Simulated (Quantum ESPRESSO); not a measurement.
Crystal: CuO.

```
CELL_PARAMETERS angstrom
0.00000 2.32725 2.32725
2.32725 0.00000 2.32725
2.32725 2.32725 0.00000
ATOMIC_POSITIONS crystal
Cu 0.00000 0.00000 0.00000
O 0.25000 0.25000 0.25000
```

Measurements of this composition are mostly on another form, of space group No. 15.

Base run:

* Program: Quantum ESPRESSO 7.5
* Functional: PBE
* Potentials or basis: SSSP 1.3 efficiency PBE
* Cutoff: 748 eV
* Density cutoff: 5987 eV
* k mesh: 10 × 10 × 10
* Occupations: fermi-dirac, width 0.05 eV
* Spin: no spin polarisation
* Hubbard terms: Cu d U = 5 eV

Its results: band gap on the k mesh none (metal or under the smearing width); pressure -8.0 GPa.

Q: The run is repeated on the same cell with these changes: hubbard terms from Cu d U = 5 eV to Cu d U = 6 eV. What comes out?

A: Band gap on the k mesh none (metal or under the smearing width); pressure -7.4 GPa.

Caveats: an odd number of electrons without spin polarisation forces a metal; a magnetic or distorted state may lie lower; the run has no spin polarisation; U without spin polarisation on a metal has little footing.

Of two timed runs behind this (inputs of 2 atoms), the shorter needed 57 s of wall time and the longer 58 s, on one thread of Intel Xeon Platinum 8259CL (Skylake/Cascade Lake). The hosts were shared with other jobs.
